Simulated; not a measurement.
Method: DFT PBE, scalar-relativistic, plane waves, PAW. Cutoff 420 eV, Γ-centred meshes of about 0.25 Å⁻¹ or finer for metals and 0.3 Å⁻¹ for insulators (2π included), Gaussian smearing. No spin polarisation.

This relaxed SiSn7 cell comes from a structure search over trial cells.

```cif
data_structure
_symmetry_space_group_name_H-M 'P-43m'
_symmetry_Int_Tables_number 215
_cell_length_a 6.5062
_cell_length_b 6.5062
_cell_length_c 6.5062
_cell_angle_alpha 90.000
_cell_angle_beta 90.000
_cell_angle_gamma 90.000
_cell_volume 275.42
loop_
_atom_site_label
_atom_site_type_symbol
_atom_site_symmetry_multiplicity
_atom_site_Wyckoff_symbol
_atom_site_fract_x
_atom_site_fract_y
_atom_site_fract_z
_atom_site_occupancy
Si1 Si 1 a 0.00000 0.00000 0.00000 1
Sn1 Sn 4 e 0.23857 0.23857 0.23857 1
Sn2 Sn 3 c 0.00000 0.50000 0.50000 1
```

Question: Is this structure dynamically stable?

Answer: As far as tested, yes. The phonons at Γ show no imaginary mode. (Phonon run: 6×6×6 k mesh, Gaussian smearing of 0.10 eV.) After random moves of the atoms it relaxes back. Other q points weren't tested. The optical modes at Γ run from 39 to 284 cm⁻¹. Si is surrounded by 4 Sn at 2.69 Å; around Sn on a site of symmetry 3m lie 1 Si at 2.69 Å and 3 Sn at 2.86 Å; Sn on a site of symmetry -42m has 4 Sn at 2.86 Å.

Phonons of metals hang on the k mesh and the smearing.

Wall-clock times, where recorded: PBE cell relaxation (8 atoms), 2 min on one thread; PBE phonon run, 7.5 min on 3 threads. They ran on Intel Xeon Platinum 8259CL (Skylake/Cascade Lake). This isn't a like-for-like benchmark. The hosts were shared, so the times are rough. The program was a development build.
